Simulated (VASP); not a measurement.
GaF:

```
Ga F
1.0
     0.00000    2.57696    2.57696
     2.57696    0.00000    2.57696
     2.57696    2.57696    0.00000
Ga F
1 1
Direct
  0.25000 0.25000 0.25000
  0.00000 0.00000 0.00000
```

The cell was built by a generator and needn't be a form met in nature.

The cell isn't the ideal one: species swapped into the ZnTe type (F-43m, No. 216).

| Property | Result |
| --- | --- |
| Program | VASP 6.6.1 |
| Task | relaxation of cell and atoms |
| Functional | PBE |
| Potentials or basis | VASP PAW PBE potentials, release 64 (Ga_d, F) |
| Cutoff | 600 eV |
| k mesh | 6 × 6 × 6 |
| Occupations | gaussian, width 0.1 eV |
| Spin | no spin polarisation |

At the start: pressure 14.5 GPa; volume 17.11 Å³/atom.

Question: How do energy, volume and symmetry change on relaxing?

Answer: Over 4 steps the energy falls by 205.7 meV/atom and the volume is 22.89 Å³/atom (+33.8 %); space group F-43m (No. 216, to 0.05 Å).

Step by step:
| step | energy change (eV) | largest force (eV/Å) | pressure (GPa) | volume (Å³) |
| --- | --- | --- | --- | --- |
| 1 | 0.0000 | 0.0000 | 14.50 | 34.23 |
| 2 | -0.3881 | 0.0000 | 2.43 | 42.48 |
| 3 | -0.4039 | 0.0000 | -1.16 | 47.63 |
| 4 | -0.4114 | 0.0000 | -0.06 | 45.79 |

Final structure:
```
Ga F
1.0
     0.00000    2.83951    2.83951
     2.83951    0.00000    2.83951
     2.83951    2.83951    0.00000
Ga F
1 1
Direct
  0.25000 0.25000 0.25000
  0.00000 0.00000 0.00000
```

Caveat: the volume moved by over 15 % at a fixed basis, so the end points are rough.

Cost: the PBE cell relaxation behind this (2 atoms in its input) needed 27 s of wall time on one MPI rank of Intel Xeon 6975P-C (Granite Rapids). Command: `mpirun -np 1 vasp_std > vasp.out`. The host was shared, so the time is rough.
